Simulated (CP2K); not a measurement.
The system is CuO.

```
CELL_PARAMETERS angstrom
3.17953 0.00000 0.00000
-1.58977 2.75356 0.00000
0.00000 0.00000 4.43149
ATOMIC_POSITIONS crystal
Cu 0.00000 0.00000 0.00000
Cu 0.00000 0.00000 0.50000
O 0.33333 0.66667 0.25000
O 0.66667 0.33333 0.75000
```

Measurements of this composition are mostly on another form, of space group No. 15.

Base run:

```yaml
Program: CP2K 2026.2
Functional: PBE
Potentials_or_basis: POTENTIAL_UZH Cu GTH-PBE-q11, O GTH-PBE-q6; ccGRB-D basis
Density_cutoff: 9524 eV
k_mesh: 10 × 10 × 6
Occupations: fermi-dirac, width 0.05 eV
Spin: no spin polarisation
```

Its results: band gap on the k mesh none (metal or under the smearing width); pressure 12.2 GPa.

Task: The run is repeated on the same cell with these changes: potentials or basis from POTENTIAL_UZH Cu GTH-PBE-q11, O GTH-PBE-q6; ccGRB-D basis to POTENTIAL_UZH Cu GTH-PBE-q11, O GTH-PBE-q6; DZVP-MOLOPT-PBE-GTH basis; basis sets from Cu ccGRB-D-q11, O ccGRB-D-q6 to Cu DZVP-MOLOPT-PBE-GTH-q11, O DZVP-MOLOPT-PBE-GTH-q6. What comes out?

Result: Band gap on the k mesh none (metal or under the smearing width); pressure 9.5 GPa.

Caveats: the basis of atomic orbitals isn't converged, which shifts pressures, moduli and gaps; the run has no spin polarisation; semilocal functionals often make such compounds metallic where correlation or magnetic order opens a gap, which also shifts bond lengths.

Of two timed runs behind this (inputs of 4 atoms), the shorter took 49 s of wall time and the longer 1.9 min, on 2 MPI ranks of Arm Neoverse N1. Launch command: `OMP_NUM_THREADS=1 mpirun -n 2 cp2k.psmp -i cuo_charges.inp -o cuo_charges.out`. The hosts were shared with other jobs, which can slow a run.
